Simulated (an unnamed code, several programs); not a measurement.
BeZnSe2 as one 4-atom ordering (R3m) on the zincblende lattice, relaxed with PBE in the unnamed code (plane waves, PAW): it is trigonal, R3m (No. 160); a = 3.858 Å, c = 18.993 Å in the conventional setting, 20.40 Å³ an atom. Be is surrounded by 4 Se at 2.23–2.33 Å; Zn is surrounded by 4 Se at 2.42–2.46 Å; Se is surrounded by 3 Be at 2.33 Å and 1 Zn at 2.46 Å; Se is surrounded by 1 Be at 2.23 Å and 3 Zn at 2.42 Å. The cell was then scaled with its shape and fractional coordinates held, which makes it stiffer than a relaxed compression. These are computed values for a spin-unpolarised cell that may be hypothetical; none is a measurement.

```
V (Å³/atom)  E (meV/atom)
     19.175         16.87
     19.787          4.01
     20.399          0.00
     21.623         13.53
```

**Question.** Pass a cubic E = c₀ + c₁u + c₂u² + c₃u³, with u = V − 20.246 Å³, through these points.

**Answer.** c₀ = 0.24, c₁ = -3.171, c₂ = 10.563, c₃ = -0.9089 (meV and Å³).

**Question.** Where is the minimum, and what bulk modulus follows?

**Answer.** dE/du = 0 at u = +0.153, so V₀ = 20.40 Å³. B = V₀ d²E/dV² = 20.40 × (2c₂ + 6c₃u) = 20.40 × 20.291 = 414 meV/Å³, and 1 meV/Å³ is 0.16022 GPa: 66 GPa. A third-order Birch-Murnaghan fit to all five points gives 20.40 Å³ and 66 GPa.

**Question.** Predict the energy and the pressure at the withheld volume, 21.011 Å³.

**Answer.** With u = +0.765: E ≈ 3.59 meV and P = −dE/dV ≈ -1.83 GPa. The run gives 3.54 meV and, from its stress, -1.82 GPa.

Run times: 5 of the runs behind this (PBE single point; inputs of 4 atoms) took 3.9 to 4.3 s of wall time each (median 4 s), on 2 threads of Arm Neoverse V1. Launch command: `dft run input.yaml --threads 2 --pin off --max-ram 2764MiB --backend cpu --events-out ev --progress --plain --runs-dir out`. The hosts were shared, and the unnamed code was a development build.
